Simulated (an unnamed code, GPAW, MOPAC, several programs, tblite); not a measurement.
SnSSe (Janus 2H monolayer) from semi-empirical methods to plane-wave DFT

SnSSe (Janus 2H monolayer), relaxed with r2SCAN in the unnamed code, was computed with several methods. The sheet's in-plane cell has a = 3.673 Å, b = 3.673 Å (γ = 120.0°), and its outermost atoms lie 3.30 Å apart along the normal. Sn is surrounded by 3 S at 2.64 Å and 3 Se at 2.74 Å; S is surrounded by 3 Sn at 2.64 Å; Se is surrounded by 3 Sn at 2.74 Å. The structure was generated, not taken from experiment, and needn't be the ground state; spin polarisation is off.

```
CELL_PARAMETERS angstrom
3.67260 0.00000 0.00000
-1.83630 3.18057 0.00000
0.00000 0.00000 30.32932
ATOMIC_POSITIONS crystal
Sn 0.33333 0.66667 0.29843
S 0.66667 0.33333 0.35036
Se 0.66667 0.33333 0.24143
```
The sheet repeats along a and b alone.

Gaps and times are for a single point on this cell. Times are rough, from shared hosts (Arm Neoverse V2), and each method has its own mesh and cell size. PM6 (MOPAC), PM7 (MOPAC), GFN1-xTB (tblite), GFN2-xTB (tblite) treat a cluster of cells at its zone centre, which samples few k points: where these miss a band edge, the gap comes out too large for that reason alone. Gaps from k meshes are read at a limited set of points (mesh, symmetry points, PBE's band edges), so each method's own least gap may be somewhat smaller. xTB and the PM methods were fitted mostly to molecules, and can miss a solid's gap by electronvolts. Minimal bases can be far off for gaps. GLLB-SC's gap includes the derivative discontinuity. d marks a direct gap, i an indirect one (no mark: not told apart).

```csv
method,kind,gap (eV),atoms computed,processor time
PM7 (MOPAC),semi-empirical,4.55,27,-
PM6 (MOPAC),semi-empirical,4.75,27,-
GFN1-xTB (tblite),tight binding,0.69,27,-
GFN2-xTB (tblite),tight binding,0.09,27,-
light PBE (260 eV and a coarse mesh),light plane-wave,0.22 i,3,4.4 s
PBE/single zeta (GPAW),small basis,0.43 i,3,-
PBE,semilocal,0.23 i,3,17 s
r2SCAN,semilocal,0.48 i,3,42 s
GLLB-SC (GPAW),model potential,0.70,3,-
```

Against r2SCAN (0.48 eV) and with closed or daggered gaps left aside, the nearest gap at the points sampled is that of PBE/single zeta (GPAW) (-0.05 eV) and the farthest that of PM6 (MOPAC) (+4.27 eV). r2SCAN is only a yardstick of convenience: semilocal gaps usually lie below measured ones, which GLLB-SC and hybrids aim to mend.

Spin-orbit coupling is left out, which matters wherever the heavy atoms make up the band edges.
